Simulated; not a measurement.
**Is this BeSeO4 structure a true minimum?**

The structure comes from a generated guess, relaxed at this level; another structure or a mixture of phases may lie lower.

Level of theory: DFT PBE, scalar-relativistic, plane waves, PAW. Cutoff 420 eV; k points 6×6×4 on the computed 12-atom cell (Γ-centred); Gaussian smearing, width 0.02 eV; no spin polarisation.

The cell below (12 atoms, space group P1 (No. 1)) is relaxed within its symmetry.

```
CELL_PARAMETERS angstrom
4.85143 0.00000 0.00000
-2.34905 4.24697 0.00000
-0.19403 -0.37336 8.11570
ATOMIC_POSITIONS crystal
Be 0.62918 0.29473 0.07762
Be 0.37175 0.71169 0.57882
Se 0.70422 0.37267 0.45316
Se 0.29172 0.62418 0.95037
O 0.74232 0.25993 0.26420
O 0.31966 0.97159 0.00181
O 0.52350 0.56671 0.08291
O 0.91488 0.35263 0.95449
O 0.03545 0.68830 0.52307
O 0.42204 0.47336 0.44980
O 0.63844 0.08529 0.57875
O 0.40685 0.59893 0.76275
```

For the test it was strained at random (σ = 1.5 % a component), the atoms were moved at random (σ = 0.10 Å), and all was relaxed again on a coarse 4×4×2 mesh (in the run’s order of axes) with 0.10 eV smearing, with no symmetry imposed.

Question: Is the structure stable against such a distortion?

Answer: It returns, within 1 meV/atom of the unmoved cell on that mesh and with the same symmetry when read at 0.1 Å. So it is stable against the distortions that fit this cell and that this random move excites. Modes that don't fit the cell aren't tested.

Wall time of the runs with 12 atoms in the input, where recorded: PBE single point, 4.4 s; PBE cell relaxation (2 runs), 36 to 53 s each. They ran on 4 threads of Intel Xeon Platinum 8488C (Sapphire Rapids). Launch command: `dft run input.yaml --threads 4 --pin off --max-ram 8192MiB --backend cpu --events-out ev --progress --plain --runs-dir out`. Each time covers all that its run computed. The hosts were shared, so the times are rough. The program was a development build.
